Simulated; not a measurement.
A relaxation computed with an electronic-structure code, from input to last step.

```yaml
crystal:
  lattice:
    - [3.4869755112, 0.0, 0.0]
    - [-1.7434877556, 3.019809375, 0.0]
    - [0.0, 0.0, 4.9813940051]
  atoms:
    - { symbol: Co, position: [0.0, 0.0, 0.0], spin: 1.65 }
    - { symbol: Co, position: [0.0, 0.0, 0.5], spin: 1.65 }
    - { symbol: Au, position: [0.3333333333, 0.6666666667, 0.25], spin: 0.17 }
    - { symbol: Au, position: [0.6666666667, 0.3333333333, 0.75], spin: 0.17 }
basis:
  ecutwfc: 420
kpoints:
  mp_grid: { grid: [6, 6, 4] }
hamiltonian:
  xc: pbe
scf:
  occupations: { method: gaussian, width: 0.1 }
  lower_state_search: "off"
output:
  forces: true
  stress: true
  eigenvalues: true
  populations: true
magnetization:
  spin_polarized: true
relax:
  adjacent_minimum: "off"
  f_tol: 0.04
  max_steps: 70
  cell: { stress_tol: 0.4 }
```

```bash
dft run input.yaml --threads 1 --pin off --max-ram 2560MiB --backend cpu --events-out ev --progress --plain --runs-dir out
```

Method: DFT PBE, scalar-relativistic, plane waves, PAW.

Of 10 frames 10 are shown, positions in Å and forces in eV/Å; the SCF threshold varies from step to step. Steps run on the plane waves of an earlier cell, with a Pulay correction in the pressure. The basis is chosen afresh for the last frame, the zero of the energies, and at times for earlier ones too; energy and pressure step there, also at an unchanged geometry. Here that happened at step 7 (-29 meV/atom, 3.5 GPa); the frames before carry an error of that size.

```xyz
4
Lattice="3.4870 0.0000 0.0000 -1.7435 3.0198 0.0000 0.0000 0.0000 4.9814" Properties=species:S:1:pos:R:3:forces:R:3 pbc="T T T" step=1 free_energy_over_end_meV_per_atom=572.44 pressure_GPa=53.52
Co    0.0000    0.0000    0.0000    0.0000    0.0000    0.0000
Co    0.0000    0.0000    2.4907    0.0000    0.0000    0.0000
Au    0.0000    2.0132    1.2453    0.0000    0.0000    0.0000
Au    1.7435    1.0066    3.7360    0.0000    0.0000    0.0000
4
Lattice="3.6606 0.0000 0.0000 -1.8303 3.1702 0.0000 0.0000 0.0000 5.1206" Properties=species:S:1:pos:R:3:forces:R:3 pbc="T T T" step=2 free_energy_over_end_meV_per_atom=184.54 pressure_GPa=18.55
Co    0.0000    0.0000    0.0000    0.0000    0.0000    0.0000
Co    0.0000    0.0000    2.5603    0.0000    0.0000    0.0000
Au    0.0000    2.1134    1.2802    0.0000    0.0000    0.0000
Au    1.8303    1.0567    3.8405    0.0000    0.0000    0.0000
4
Lattice="3.8215 0.0000 0.0000 -1.9107 3.3095 0.0000 0.0000 0.0000 5.0606" Properties=species:S:1:pos:R:3:forces:R:3 pbc="T T T" step=3 free_energy_over_end_meV_per_atom=76.59 pressure_GPa=3.12
Co    0.0000    0.0000    0.0000    0.0000    0.0000    0.0000
Co    0.0000    0.0000    2.5303    0.0000    0.0000    0.0000
Au    0.0000    2.2063    1.2652    0.0000    0.0000    0.0000
Au    1.9107    1.1032    3.7955    0.0000    0.0000    0.0000
4
Lattice="3.9465 0.0000 0.0000 -1.9732 3.4178 0.0000 0.0000 0.0000 4.8597" Properties=species:S:1:pos:R:3:forces:R:3 pbc="T T T" step=4 free_energy_over_end_meV_per_atom=47.94 pressure_GPa=-3.08
Co    0.0000    0.0000    0.0000    0.0000    0.0000    0.0000
Co    0.0000    0.0000    2.4298    0.0000    0.0000    0.0000
Au    0.0000    2.2785    1.2149    0.0000    0.0000    0.0000
Au    1.9732    1.1393    3.6447    0.0000    0.0000    0.0000
4
Lattice="3.9837 0.0000 0.0000 -1.9918 3.4500 0.0000 0.0000 0.0000 4.6978" Properties=species:S:1:pos:R:3:forces:R:3 pbc="T T T" step=5 free_energy_over_end_meV_per_atom=41.29 pressure_GPa=-2.21
Co    0.0000    0.0000    0.0000    0.0000    0.0000    0.0000
Co    0.0000    0.0000    2.3489    0.0000    0.0000    0.0000
Au    0.0000    2.3000    1.1745    0.0000    0.0000    0.0000
Au    1.9918    1.1500    3.5234    0.0000    0.0000    0.0000
4
Lattice="3.9580 0.0000 0.0000 -1.9790 3.4277 0.0000 0.0000 0.0000 4.7021" Properties=species:S:1:pos:R:3:forces:R:3 pbc="T T T" step=6 free_energy_over_end_meV_per_atom=39.64 pressure_GPa=0.24
Co    0.0000    0.0000    0.0000    0.0000    0.0000    0.0000
Co    0.0000    0.0000    2.3511    0.0000    0.0000    0.0000
Au    0.0000    2.2852    1.1755    0.0000    0.0000    0.0000
Au    1.9790    1.1426    3.5266    0.0000    0.0000    0.0000
4
Lattice="3.9580 0.0000 0.0000 -1.9790 3.4277 0.0000 0.0000 0.0000 4.7021" Properties=species:S:1:pos:R:3:forces:R:3 pbc="T T T" step=7 free_energy_over_end_meV_per_atom=10.26 pressure_GPa=3.74
Co    0.0000    0.0000    0.0000    0.0000    0.0000    0.0000
Co    0.0000    0.0000    2.3511    0.0000    0.0000    0.0000
Au    0.0000    2.2852    1.1755    0.0000    0.0000    0.0000
Au    1.9790    1.1426    3.5266    0.0000    0.0000    0.0000
4
Lattice="4.0139 0.0000 0.0000 -2.0069 3.4761 0.0000 0.0000 0.0000 4.6334" Properties=species:S:1:pos:R:3:forces:R:3 pbc="T T T" step=8 free_energy_over_end_meV_per_atom=1.44 pressure_GPa=1.68
Co    0.0000    0.0000    0.0000    0.0000    0.0000    0.0000
Co    0.0000    0.0000    2.3167    0.0000    0.0000    0.0000
Au    0.0000    2.3174    1.1583    0.0000    0.0000    0.0000
Au    2.0069    1.1587    3.4750    0.0000    0.0000    0.0000
4
Lattice="4.0382 0.0000 0.0000 -2.0191 3.4972 0.0000 0.0000 0.0000 4.6308" Properties=species:S:1:pos:R:3:forces:R:3 pbc="T T T" step=9 free_energy_over_end_meV_per_atom=0.26 pressure_GPa=0.12
Co    0.0000    0.0000    0.0000    0.0000    0.0000    0.0000
Co    0.0000    0.0000    2.3154    0.0000    0.0000    0.0000
Au    0.0000    2.3314    1.1577    0.0000    0.0000    0.0000
Au    2.0191    1.1657    3.4731    0.0000    0.0000    0.0000
4
Lattice="4.0382 0.0000 0.0000 -2.0191 3.4972 0.0000 0.0000 0.0000 4.6308" Properties=species:S:1:pos:R:3:forces:R:3 pbc="T T T" step=10 free_energy_over_end_meV_per_atom=0.00 pressure_GPa=0.11
Co    0.0000    0.0000    0.0000    0.0000    0.0000    0.0000
Co    0.0000    0.0000    2.3154    0.0000    0.0000    0.0000
Au    0.0000    2.3314    1.1577    0.0000    0.0000    0.0000
Au    2.0191    1.1657    3.4731    0.0000    0.0000    0.0000
```

The start puts this composition into another compound's structure type, which needn't suit it. At the end the space group is P6_3/mmc (tolerance 0.05 Å).

Time: 86 s on 1 thread of Arm Neoverse V1 (shared host), peak memory 0.41 GiB.

The k mesh is coarse. Spin-orbit coupling is left out, which matters for the bands of heavy elements.